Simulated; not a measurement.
**ThP (rocksalt): exact exchange against the cheap answer (a further series)**

Aim: see how the gap and pressure of ThP (rocksalt) move with the amount and range of exact exchange, and what each run costs.

Program: an electronic-structure code. Level of theory: DFT at several levels, plane waves, PAW. These are calculated values, not measurements.

## Step 1: The structure to begin with

Symmetry: Fm-3m, No. 225, cubic system. The conventional cell has a = 5.827 Å, b = 5.827 Å, c = 5.827 Å, α = 90.00°, β = 90.00°, γ = 90.00°. Th (site symmetry m-3m) has 6 P at 2.91 Å as nearest neighbours. P (site symmetry m-3m) is surrounded by 6 Th at 2.91 Å.

Coordinates:

```xyz
2
Lattice="0.0000 2.9135 2.9135 2.9135 0.0000 2.9135 2.9135 2.9135 0.0000" Properties=species:S:1:pos:R:3 pbc="T T T"
Th    2.9135    2.9135    2.9135
P     0.0000    0.0000    0.0000
```

At PBE, an earlier run found 1.84 GPa for this cell of 24.731 Å³/atom (8×8×8 mesh), a metal on this mesh.

All runs below keep this geometry.

Levels to run, all on a 6×6×6 mesh: HSE06 form (fraction 0.3); HSE06 form (screening 0.6 Å⁻¹); HSE06. Hardware: 4 threads of Arm Neoverse V1, shared host.

An earlier series ran PBE on this mesh: volume 24.731 Å³/atom, pressure 1.81 GPa, no gap.

## Step 2: HSE06 form (fraction 0.3)

input.yaml reads:

```yaml
crystal:
  lattice:
    - [0.0, 2.9135002735, 2.9135002735]
    - [2.9135002735, 0.0, 2.9135002735]
    - [2.9135002735, 2.9135002735, 0.0]
  atoms:
    - { symbol: Th, position: [0.5, 0.5, 0.5] }
    - { symbol: P, position: [0.0, 0.0, 0.0] }
basis:
  ecutwfc: 420
  ecutrho_ratio: 4
kpoints:
  mp_grid: { grid: [6, 6, 6] }
hamiltonian:
  xc: { preset: hse06, exx: { coeff: 0.3, omega: 0.20787 } }
scf:
  occupations: { method: gaussian, width: 0.05 }
  n_extra_bands: 9
output:
  forces: true
  stress: true
  eigenvalues: true
  populations: true
  hubbard: { sites: [{ species: Th, l: f }] }
  dos: { projected: true, de: 0.02 }
```

On the command line:

```bash
$ dft run input.yaml --threads 4 --pin off --max-ram 6144MiB --backend cpu --events-out ev --progress --plain --runs-dir out
```

The log of the run (excerpt; [...] marks lines left out):

```text
Warning: output.stress: scf.convergence.dr2_threshold = 1e-7 eV (the SCF's general default) is looser than the 2e-10 eV advised for a printed stress (1e-10 eV for each atom of the cell: 2). What an SCF threshold leaves in a stress goes as its square root, and in the free energy as the [...]
Warning: output.stress: scf.exx.energy_threshold = 1e-6 eV is looser than the 2e-8 eV advised for a stress under a hybrid functional (1e-8 eV for each atom of the cell: 2). Every SCF of the exchange loop can meet its threshold on dr2 while the loop round them stops early: no threshold on [...]
Warning: RAYON_NUM_THREADS=4 ignored (pool sized by the plan → 4); use --threads N
Th: projections on atomic orbitals take those of the free atom [Xe 4f14 5d10] 5f0 6s2 6p6 6d2 7s2, of charge +0.00 (hamiltonian.pseudopotentials.projection_atoms); the dataset's partial waves leave at most 9.8e-5 of an orbital's norm unspanned inside its sphere
scf.n_extra_bands = 9 over 9 filled bands (N_el = 17.0): the run solves 18 bands
[...]
Pseudopotentials: kind: paw
Pseudopotential: Th, paw, valence charge 12, recommended cutoff 420 eV (normal), Th.paw
Pseudopotential: P, paw, valence charge 5, recommended cutoff 420 eV (normal), P.paw
Functional definition: unnamed
[...]
Crystal: 2 atoms, lattice volume = 49.462 Å³
Basis set: ecut = 420 eV, 941 PW (Γ), exchange–correlation on 60×60×60 points (8 copies of the dense FFT grid, shifted against one another)
Bands: 18, of which v1, the nominal top of the filled ones, is band 9 counted from 1 (8 counted from 0)
Symmetry: 48 space group operations
Space group: Fm-3m (ITA 225), of the structure as read, at distance tolerance 3.7e-5 Å
k-points: 16 of 216
[...]
Frozen-core exchange: fock
[...]
SCF iter   4: F=-13996.212094 eV  HF=-13996.212094 eV  |F-HF|=1.75e-10  |Δ(HF+E_count)|=   2.60e-8  Δρ=1.03e-6  dr2=1.46e-9  ethr=3.71e-10  ⟨swp⟩=3.1  Hψ=515  notcnv=0
[...]
hybrid outer 2: dexx = +8.230e-7 eV, tail = 9.41e-9 eV, Δε = 4.24e-3 eV (about 8.94e-5 eV left of the loop's levels)
hybrid SCF converged: 2 outer / 10 inner (+8 warm-up), last move |dexx| = 8.23e-7 eV, tail = 9.41e-9 eV
Stability not checked: this state was not tested for a lower state beside it, because the functional holds exact exchange (a hybrid, or Hartree-Fock), whose exchange loop this test does not read (fock_operator; see scf.lower_state_search)
Free energy (F): -13996.212095 eV
Frozen-core exchange: fock
[...]
E sigma→0 (E₀):  -13996.211622 eV
Entropy (-TS):   -0.000945 eV (-0.472 meV/atom)
Fermi energy:    13.521169 eV
[...]
--- Forces (eV/Å), atoms counted from 1 ---
  atom   1  Th     0.00000000    -0.00000000     0.00000000
  atom   2  P     -0.00000000     0.00000000     0.00000000
[...]
--- Stress (GPa, compression-positive) ---
        0.493983       0.000000       0.000000
       -0.000000       0.493983       0.000000
        0.000000       0.000000       0.493983
  P = ⅓ Tr σ = 0.4940 GPa (4.940 kbar)
--- Band table (eV; the first three rows and the last of 16) ---
  k-point 0: bands = ["-29.8377", "-6.0687", "-6.0687", "-6.0687", "0.2858", "11.1857", "11.1857", "11.1857", "13.4953", "13.4953", "13.4953", "14.7915", "14.7915", "15.5162", "16.6742", "17.6761", "17.6761", "17.6761"]
[...]
--- Löwdin populations: 2 sites ---
  site symbol       q [e]
     0     Th     11.6967
     1      P      5.2381
  spilling = 0.003836 (of n_electrons = 17.000000)
--- Occupation matrices: 1 shell (Löwdin-built; ε = 2.00e-2, provisional) ---
  Th0 f_5F: site group Oh (m-3m)
  Th0 f_5F -      Tr n = 0.2222  λ = 0.017 0.023 0.023 0.023 0.046 0.046 0.046  [4× z(x2-y2) 0.25 (T2u 0.75) T2u(0.75) | 3× z3 0.33 (T1u 1.00) T1u(1.00)]
  Tr n, λ and their labels are of the run-group-symmetrised matrices; stabiliser: 96 of 96 elements of G0×{1,Θ} (closed), max defect 2.1e-16 at τ = 4.2e-3
```

Wall time 17 s (4 threads of Arm Neoverse V1, shared host); peak memory 1.6 GiB.

Read off: volume 24.731 Å³/atom, pressure 0.49 GPa, no gap.

Counts of states by energy window, in eV from the Fermi level:

```
from  to  total  Th 5f  Th 6d  P 3p
  -7  -6   0.05   0.00   0.01  0.02
  -6  -5   1.03   0.03   0.27  0.52
  -5  -4   1.29   0.04   0.38  0.72
  -4  -3   3.17   0.12   0.98  1.87
  -3  -2   0.48   0.05   0.10  0.30
  -2  -1   0.25   0.03   0.15  0.05
  -1   0   0.71   0.15   0.43  0.09
   0   1   1.17   0.35   0.61  0.09
   1   2   1.26   0.52   0.59  0.04
   2   3   3.48   2.25   0.88  0.05
```

The projection uses the shells of the potentials' files: it has no valence p orbitals on Th, so such weight is missing from the shares.

## Step 3: HSE06 form (screening 0.6 Å⁻¹)

input.yaml, as its differences from that of step 2:

```diff
@@ -14,3 +14,3 @@
 hamiltonian:
-  xc: { preset: hse06, exx: { coeff: 0.3, omega: 0.20787 } }
+  xc: { preset: hse06, exx: { coeff: 0.25, omega: 0.6 } }
 scf:
```

On the command line:

```bash
$ dft run input.yaml --threads 4 --pin off --max-ram 6144MiB --backend cpu --events-out ev --progress --plain --runs-dir out
```

The log of the run:

```text
Warning: output.stress: scf.convergence.dr2_threshold = 1e-7 eV (the SCF's general default) is looser than the 2e-10 eV advised for a printed stress (1e-10 eV for each atom of the cell: 2). What an SCF threshold leaves in a stress goes as its square root, and in the free energy as the threshold itself, and one threshold admits the most on a small cell: of the crystals measured, under no hybrid functional and no lock of the moments, on runs that ended without the residual-converged pass, on stresses that held no estimate of that error, the worst erred by over 100 MPa in a component at 1e-7 eV an atom and by under 5 at 1e-10. Set scf.convergence.dr2_threshold to 2e-10 eV or tighter. The threshold is an SCF's pass mark: one that does not reach it within its budget of iterations ends unconverged, or closes short of it on a stop that the run arms, and scf.convergence.dr2_threshold's page says what that costs each kind of run
Warning: output.stress: scf.exx.energy_threshold = 1e-6 eV is looser than the 2e-8 eV advised for a stress under a hybrid functional (1e-8 eV for each atom of the cell: 2). Every SCF of the exchange loop can meet its threshold on dr2 while the loop round them stops early: no threshold on dr2 bounds what that leaves in the stress. Set scf.exx.energy_threshold to 2e-8 eV or tighter. The threshold is the loop's pass mark: a loop that does not reach it within its budget of cycles ends unconverged, and scf.exx.energy_threshold's page has the law
Warning: RAYON_NUM_THREADS=4 ignored (pool sized by the plan → 4); use --threads N
Th: projections on atomic orbitals take those of the free atom [Xe 4f14 5d10] 5f0 6s2 6p6 6d2 7s2, of charge +0.00 (hamiltonian.pseudopotentials.projection_atoms); the dataset's partial waves leave at most 9.8e-5 of an orbital's norm unspanned inside its sphere
scf.n_extra_bands = 9 over 9 filled bands (N_el = 17.0): the run solves 18 bands
Engine: dft, aarch64-unknown-linux-gnu
[... 4 set-up lines as earlier in the session ...]
  parameter a_1 = 0.25
  parameter omega_1 = 0.6/angstrom
  exchange = pbe_x + (-a_1)*pbe_x_sr(omega_1) + a_1*exact_x_sr(omega_1)
  correlation = pbe_c
Crystal: 2 atoms, lattice volume = 49.462 Å³
Basis set: ecut = 420 eV, 941 PW (Γ), exchange–correlation on 60×60×60 points (8 copies of the dense FFT grid, shifted against one another)
Bands: 18, of which v1, the nominal top of the filled ones, is band 9 counted from 1 (8 counted from 0)
[... 2 set-up lines as earlier in the session ...]
k-points: 16 of 216
Non-local potential: Th, projectors of the file, l = 0: 3, l = 1: 2, l = 2: 2, l = 3: 3
Non-local potential: P, projectors of the file, l = 0: 2, l = 1: 2, l = 2: 2
PAW form: soft (Blöchl's): semilocal exchange-correlation on the pseudo side does not see the compensation charge
PAW frozen core: Th, regenerated for the run's functional, and the local potential with it (the file was generated under x = pbe(κ = 0.804, μ = 0.2195149727645171), c = pbe(β = 0.06672455060314922))
PAW frozen core: P, regenerated for the run's functional, and the local potential with it (the file was generated under x = pbe(κ = 0.804, μ = 0.2195149727645171), c = pbe(β = 0.06672455060314922))
PAW one-centre angular grid: Th, 590 points (default); XC on 64 Gauss nodes
PAW one-centre angular grid: P, 110 points (default); XC on 64 Gauss nodes
Initial density: superposition of atomic densities (neutral atoms: chi_scale 0, normalization atom), corrected by the library's trained network
Initial wavefunctions: pseudopotential atomic-orbital guess
Functional: x = pbe(κ = 0.804, μ = 0.2195149727645171), c = pbe(β = 0.06672455060314922), warm-up for x = pbe(κ = 0.804, μ = 0.2195149727645171) + 0.25 (exact − pbe) at short range (hse, ω = 0.6 Å⁻¹), c = pbe(β = 0.06672455060314922)
SCF iter   1: F=—  HF=-13992.502233 eV  |F-HF|=—  |Δ(HF+E_count)|=         —  Δρ=1.78e-3  dr2=1.17e-3  ethr=1.77e-3  ⟨swp⟩=5.9  Hψ=1308  notcnv=0
preconditioner: auto → none  [insulator: Δε(μ)=0.132 eV  Ē_g=12.184 eV  σ=0.050 eV  W_gap=0.82  n_scr=14 (ndim 8)  ℏωp=20.4 eV  f_vac=0.000  D(μ)=0.50/eV (n_scr^D=0)]
SCF iter   2: F=—  HF=-13992.503199 eV  |F-HF|=—  |Δ(HF+E_count)|=   9.66e-4  Δρ=9.45e-4  dr2=2.74e-4  ethr=6.88e-6  ⟨swp⟩=4.7  Hψ=874  notcnv=0  defer=1
SCF iter   3: F=—  HF=-13992.503222 eV  |F-HF|=—  |Δ(HF+E_count)|=   2.27e-5  Δρ=5.21e-4  dr2=4.34e-5  ethr=1.61e-6  ⟨swp⟩=3.5  Hψ=518  notcnv=0  defer=1
iter 4 solved again at ethr=2.23e-8 eV; its pass at ethr=2.55e-7 eV (dr2=3.80e-6 eV) is discarded
SCF iter   4: F=—  HF=-13992.503270 eV  |F-HF|=—  |Δ(HF+E_count)|=   4.81e-5  Δρ=1.27e-4  dr2=4.13e-6  ethr=2.23e-8  ⟨swp⟩=3.4  Hψ=946  notcnv=0
SCF iter   5: F=—  HF=-13992.503272 eV  |F-HF|=—  |Δ(HF+E_count)|=   1.92e-6  Δρ=2.83e-5  dr2=4.75e-7  ethr=2.23e-8  ⟨swp⟩=2.6  Hψ=446  notcnv=0
SCF iter   6: F=—  HF=-13992.503272 eV  |F-HF|=—  |Δ(HF+E_count)|=   1.07e-8  Δρ=7.02e-6  dr2=4.85e-8  ethr=2.79e-9  ⟨swp⟩=4.2  Hψ=601  notcnv=0
SCF iter   7: F=—  HF=-13992.503272 eV  |F-HF|=—  |Δ(HF+E_count)|=   1.05e-8  Δρ=2.01e-6  dr2=2.82e-9  ethr=2.85e-10  ⟨swp⟩=3.5  Hψ=529  notcnv=0
SCF iter   8: F=-13992.503272 eV  HF=-13992.503272 eV  |F-HF|=2.44e-10  |Δ(HF+E_count)|=  1.98e-10  Δρ=7.32e-7  dr2=2.88e-10  ethr=1.66e-11  ⟨swp⟩=4.2  Hψ=547  notcnv=0
SCF 1 converged in 8 iterations: F = -13992.503272 eV  dr2 = 2.88e-10
Initial density: handed on by an earlier stage of this run
Initial wavefunctions: those handed on with the density
Functional: x = pbe(κ = 0.804, μ = 0.2195149727645171) + 0.25 (exact − pbe) at short range (hse, ω = 0.6 Å⁻¹), c = pbe(β = 0.06672455060314922)
Exchange kernel: α = 0.2500, screened, ω = 0.6000 Å⁻¹, Wigner–Seitz truncation, v(0) = 125.6606 eV·Å³, q-mesh 6×6×6, nearest image of the exchange supercell L = 24.72 Å, pair-density grid 18×18×18, without the augmentation charges, whose exchange is taken in its separable form by FFT convolution over the k-point mesh (sized by the pseudopotential files, 24×24×24 at the most), smooth part of the exact exchange by density-matrix convolution
Frozen-core exchange: fock
iter 1 solved again at ethr=1.64e-4 eV; its pass at ethr=1.00e-1 eV (dr2=2.79e-2 eV) is discarded
SCF iter   1: F=—  HF=-13995.315332 eV  |F-HF|=—  |Δ(HF+E_count)|=         —  Δρ=6.86e-3  dr2=4.49e-2  ethr=1.64e-4  ⟨swp⟩=5.4  Hψ=1606  notcnv=0
eigensolver tolerance schedule calibrated: the retry pair's looser diagonalisation under-reported the residual by θ = 0.32 (0.11/decade); ethr = c·dr2/N_el runs at the constant in force after the calibration composes with the one it found (an armed cap, an earlier calibration), c = 7.7e-2
preconditioner: auto → none  [insulator: Δε(μ)=0.251 eV  Ē_g=13.415 eV  σ=0.050 eV  W_gap=0.78  n_scr=14 (ndim 8)  ℏωp=20.4 eV  f_vac=0.000  D(μ)=0.76/eV (n_scr^D=0)]
SCF iter   2: F=—  HF=-13995.298991 eV  |F-HF|=—  |Δ(HF+E_count)|=   1.63e-2  Δρ=2.26e-3  dr2=3.38e-3  ethr=1.64e-4  ⟨swp⟩=4.1  Hψ=957  notcnv=0
SCF iter   3: F=—  HF=-13995.299560 eV  |F-HF|=—  |Δ(HF+E_count)|=   5.69e-4  Δρ=9.75e-4  dr2=3.45e-4  ethr=1.50e-5  ⟨swp⟩=4.2  Hψ=776  notcnv=0
SCF iter   4: F=—  HF=-13995.299451 eV  |F-HF|=—  |Δ(HF+E_count)|=   1.09e-4  Δρ=4.01e-4  dr2=4.04e-5  ethr=1.54e-6  ⟨swp⟩=3.2  Hψ=508  notcnv=0
SCF iter   5: F=—  HF=-13995.299449 eV  |F-HF|=—  |Δ(HF+E_count)|=   2.16e-6  Δρ=7.98e-5  dr2=1.60e-5  ethr=1.56e-7  ⟨swp⟩=4.0  Hψ=543  notcnv=0
SCF iter   6: F=—  HF=-13995.299592 eV  |F-HF|=—  |Δ(HF+E_count)|=   1.43e-4  Δρ=1.71e-4  dr2=3.13e-5  ethr=6.91e-9  ⟨swp⟩=5.3  Hψ=1071  notcnv=0
SCF iter   7: F=-13995.299581 eV  HF=-13995.299581 eV  |F-HF|=4.85e-8  |Δ(HF+E_count)|=   1.07e-5  Δρ=1.42e-5  dr2=3.40e-7  ethr=6.91e-9  ⟨swp⟩=5.4  Hψ=670  notcnv=0
SCF 2 stopped early in 7 iterations: F = -13995.299581 eV  dr2 = 3.40e-7
hybrid outer 1: dexx = +1.916e-3 eV, tail = 3.73e-6 eV
Exchange kernel: α = 0.2500, screened, ω = 0.6000 Å⁻¹, Wigner–Seitz truncation, v(0) = 125.6606 eV·Å³, q-mesh 6×6×6, nearest image of the exchange supercell L = 24.72 Å, pair-density grid 18×18×18, without the augmentation charges, whose exchange is taken in its separable form by FFT convolution over the k-point mesh (sized by the pseudopotential files, 24×24×24 at the most), smooth part of the exact exchange by density-matrix convolution
Frozen-core exchange: fock
SCF iter   1: F=—  HF=-13995.299572 eV  |F-HF|=—  |Δ(HF+E_count)|=         —  Δρ=1.50e-5  dr2=5.69e-8  ethr=1.10e-7  ⟨swp⟩=5.8  Hψ=885  notcnv=0
preconditioner: auto → none  [insulator: Δε(μ)=0.217 eV  Ē_g=13.289 eV  σ=0.050 eV  W_gap=0.68  n_scr=14 (ndim 8)  ℏωp=20.4 eV  f_vac=0.000  D(μ)=0.72/eV (n_scr^D=0)]
SCF iter   2: F=—  HF=-13995.299572 eV  |F-HF|=—  |Δ(HF+E_count)|=   5.24e-8  Δρ=8.79e-6  dr2=1.74e-8  ethr=3.05e-10  ⟨swp⟩=4.6  Hψ=669  notcnv=0
SCF iter   3: F=-13995.299572 eV  HF=-13995.299572 eV  |F-HF|=1.38e-9  |Δ(HF+E_count)|=   1.41e-9  Δρ=2.64e-6  dr2=7.26e-9  ethr=7.28e-11  ⟨swp⟩=3.2  Hψ=507  notcnv=0
SCF 3 converged in 3 iterations: F = -13995.299572 eV  dr2 = 7.26e-9
  Residual-converged pass: ⟨swp⟩=3.4  Hψ=567  notcnv=0  max |occ|·‖R‖ = 2.4e-6 eV (tolerance 2.4e-6 eV)  dr2=7.54e-9  dr2_onsite=5.37e-10  max |Δocc| = 5.6e-11
hybrid outer 2: dexx = +6.189e-8 eV, tail = 1.59e-8 eV, Δε = 1.07e-3 eV (about 7.43e-5 eV left of the loop's levels)
hybrid SCF converged: 2 outer / 10 inner (+8 warm-up), last move |dexx| = 6.19e-8 eV, tail = 1.59e-8 eV
Stability not checked: this state was not tested for a lower state beside it, because the functional holds exact exchange (a hybrid, or Hartree-Fock), whose exchange loop this test does not read (fock_operator; see scf.lower_state_search)
Free energy (F): -13995.299572 eV
Frozen-core exchange: fock
Harris-Foulkes:  -13995.299572 eV  (|F-HF|=1.38e-9)
Internal energy: -13995.298666 eV  (E = F + TS)
E sigma→0 (E₀):  -13995.299119 eV
Entropy (-TS):   -0.000906 eV (-0.453 meV/atom)
Fermi energy:    13.390747 eV
--- Per-component energies (eV) ---
  E_band       = -11.005491
  E_kinetic    = 296.072969
  E_local      = -387.572511  (includes V_loc(G=0)·N_el)
  E_nonlocal   = 189.549498
  E_hartree    = 97.258786
  E_xc         = -377.734973
  E_vxc        = -204.166049  (∫ρ·V_xc dr)
  E_exx        = -20.655830  (= α·E_x^exact, valence–valence)
  E_paw        = -12672.909478  (= ΣΔE_a)
  E_vpaw       = -58.094783  (= ΣTr[D̂ρ^β])
  E_aug_tail   = 0.000003  (compensation charges beyond the density's cutoff)
  E_ewald      = -1118.968293
  E_core_change = -0.338837  (= ΣΔE_core)
  E_smearing   = -0.000906  (= −TS)
  E_closure    = 0.000000  (closes the sum)
  Σ components = -13995.299572   (vs F -13995.299572, Δ=0.00e0)
--- Forces (eV/Å), atoms counted from 1 ---
  atom   1  Th     0.00000000    -0.00000000    -0.00000000
  atom   2  P     -0.00000000     0.00000000    -0.00000000
  max |Σ_I F_I| component: 1.01e-29 eV/Å
--- Stress (GPa, compression-positive) ---
        1.325966       0.000000       0.000000
        0.000000       1.325966      -0.000000
        0.000000       0.000000       1.325966
  P = ⅓ Tr σ = 1.3260 GPa (13.260 kbar)
--- Band table (eV; the first three rows and the last of 16) ---
  k-point 0: bands = ["-28.3291", "-5.0325", "-5.0325", "-5.0325", "1.3776", "11.4940", "11.4940", "11.4940", "13.3741", "13.3741", "13.3741", "14.5352", "14.5352", "15.0000", "16.3014", "16.8413", "16.8413", "16.8413"]
  k-point 1: bands = ["-28.3168", "-5.3572", "-5.0527", "-5.0527", "1.9536", "10.2696", "10.7588", "10.7588", "13.3510", "13.8125", "13.8125", "15.3455", "15.3455", "15.7301", "16.8527", "16.8973", "16.8973", "17.3670"]
  k-point 2: bands = ["-28.2921", "-5.9058", "-5.0925", "-5.0925", "3.1231", "8.5349", "9.8571", "9.8571", "13.8611", "14.7956", "14.7956", "16.1210", "16.1210", "16.4735", "16.8755", "17.0394", "17.0394", "17.8883"]
  k-point 15: bands = ["-28.2639", "-5.7293", "-5.4849", "-5.4290", "2.4427", "9.8710", "10.7159", "10.9206", "12.9597", "15.0394", "16.0020", "16.1344", "16.1587", "16.3558", "16.6160", "17.6795", "17.7693", "18.1202"]
--- Löwdin populations: 2 sites ---
  site symbol       q [e]
     0     Th     11.7461
     1      P      5.1929
  spilling = 0.003590 (of n_electrons = 17.000000)
--- Occupation matrices: 1 shell (Löwdin-built; ε = 2.00e-2, provisional) ---
  Th0 f_5F: site group Oh (m-3m)
  Th0 f_5F -      Tr n = 0.2428  λ = 0.018 0.025 0.025 0.025 0.050 0.050 0.050  [4× z(x2-y2) 0.25 (T2u 0.75) T2u(0.75) | 3× z3 0.33 (T1u 1.00) T1u(1.00)]
  Tr n, λ and their labels are of the run-group-symmetrised matrices; stabiliser: 96 of 96 elements of G0×{1,Θ} (closed), max defect 2.4e-16 at τ = 4.2e-3
```

Run time: 17 s. Hardware: 4 threads of Arm Neoverse V1, shared host; peak memory 1.6 GiB.

Read off: volume 24.731 Å³/atom, pressure 1.33 GPa, a metal on this mesh.

The density of states, summed over windows 1 eV wide (Fermi level at zero):

```
from  to  total  Th 5f  Th 6d  P 3p
  -7  -6   0.00   0.00   0.00  0.00
  -6  -5   0.12   0.00   0.04  0.06
  -5  -4   1.26   0.04   0.33  0.65
  -4  -3   2.10   0.07   0.69  1.19
  -3  -2   2.50   0.14   0.74  1.46
  -2  -1   0.19   0.03   0.09  0.06
  -1   0   0.77   0.18   0.45  0.11
   0   1   1.28   0.44   0.64  0.09
   1   2   2.35   1.33   0.79  0.05
   2   3   5.73   4.73   0.67  0.06
```

The projection uses the shells of the potentials' files: it has no valence p orbitals on Th, so such weight is missing from the shares.

(Continued in part 2 of 2.)
